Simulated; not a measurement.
Tubes are rolled from the relaxed GaN monolayer (P-6m2, bond 1.85 Å, gap on the mesh 2.15 eV), with Ga inside where it is buckled; atoms and period are relaxed, and energies count from the flat sheet.

The calculation used DFT PBE, scalar-relativistic, plane waves, PAW.

Cutoff 420 eV, Gaussian smearing of 0.05 eV, energies at zero smearing, symmetry of each start kept, no spin polarisation.

```tsv
start	atoms	k mesh	excess energy (meV/atom)	period (Å)	mean diameter (Å)	gap on the mesh (eV)	highest filled level or Fermi level under vacuum (eV)
(4,0)	16	1×1×9	257.1	5.381	4.42	1.71	5.73
(6,0)	24	1×1×9	109.7	5.496	6.32	1.85	5.62
```

The gap is read on a mesh, which can miss the band edges, so it can be too wide.

Time and hardware: 3 timed runs behind this (PBE cell relaxation) took 2.6 s to 3.5 min of wall time each, on 4 threads of various AMD EPYC, Arm Neoverse and Intel Xeon processors. Shared hosts; development build.
